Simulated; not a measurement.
**Migration barriers of anion vacancies in perovskite crystals**

Calculated with an electronic-structure code (density functional theory, PAW, plane waves); no spin–orbit coupling unless a column names it. Nudged elastic band with a climbing image, PBEsol, fixed supercells of 39 atoms, the single k point (¼, ¼, ¼) without its symmetry partners, no charge corrections. The last column is HSE06 on the PBEsol first end and highest image.

```
crystal  atom that jumps  cell charge  moment (μB)  jump of the moving atom (Å)  barrier forward (eV)  barrier back (eV)  HSE06 forward (eV)
 CaTiO3                O           +2  0 (no spin)                         2.51                  0.25               0.28                0.25
 CsCaF3                F            0          1.0                         3.19                  1.30               1.30                   –
CsPbCl3               Cl           +1  0 (no spin)                         3.93                  0.19               0.19                0.19
CsSnBr3               Br            0          1.0                         4.09                  0.27               0.29                0.26
CsSnBr3               Br           +1  0 (no spin)                         3.37                  0.20               0.19                0.12
  KMgF3                F            0          1.0                         2.83                  1.53               1.53                   –
 LaGaO3                O           +2  0 (no spin)                         2.54                  0.51               0.47                0.51
 SrHfO3                O           +2  0 (no spin)                         2.73                     ?                  ?                   ?
 SrSnO3                O            0  0 (no spin)                         2.89                  1.68               1.66                   –
 SrZrO3                O           +2  0 (no spin)                         2.73                  0.44               0.44                0.47
```

Question: Estimate the barrier for the jump of O in SrHfO3 (anion vacancy, charge +2).

Answer: The run gave 0.60 eV forward and 0.60 eV back, HSE06 0.65 eV forward.

Question: With an assumed attempt frequency of 10¹³ per second, and taking the larger of each row's two barriers, how often does the easiest jump occur at 300 K and at 1000 K?

Answer: Cl in CsPbCl3 (q = +1), 0.19 eV: 10¹³·exp(−0.19/0.02585) ≈ 6e+09 and 10¹³·exp(−0.19/0.08617) ≈ 1e+12 per second.

Each band follows one chosen jump, which needn't be the easiest path; unequal barriers mean that the two ends are different sites or relaxed differently. The one k point singles out an axis, so ends can be distorted along it. The cells have the cubic metric; several of these crystals tilt, and tilts can enter the barrier. These are migration barriers alone; diffusion also needs the defect to form.

The ionised vacancies all move over modest barriers, while the neutral ones in KMgF3, CsCaF3 and SrSnO3 face more than 1 eV. In the neutral state, electrons left in the vacancy or on neighbouring cations must rearrange as the anion passes, which probably adds to the cost of squeezing it between the cations. Neutral CsSnBr3, at 0.27 eV, breaks this pattern. It is also the only crystal computed in both charge states, so the charge effect can't be separated from chemistry elsewhere.

Jump length doesn't set the order: the chloride and bromide ions travel furthest yet meet low barriers, as expected for singly charged, polarisable anions in a soft lattice. SrZrO3 and SrHfO3 differ despite equal jump lengths and similar cation sizes. The CaTiO3 barrier is low for oxygen migration in a titanate, probably an effect of the constrained small cell. CsPbCl3 isn't securely the fastest conductor per jump, since HSE06 puts charged CsSnBr3 lower, at 0.12 eV.

Run times: 10 timed runs behind this (PBEsol path search; inputs of 39 atoms) took 18 to 64 s of wall time each (median 26 s), on one NVIDIA GB200 or GB300 GPU, with 8 threads of Arm Neoverse V2. Launch command of the longest: `dft run in.yaml --threads 8 --pin off --max-ram 118750MiB --runs-dir r --events-out ev --progress --plain --backend cuda --devices 0,`. The hosts were shared, so the times are rough. The program was a development build.
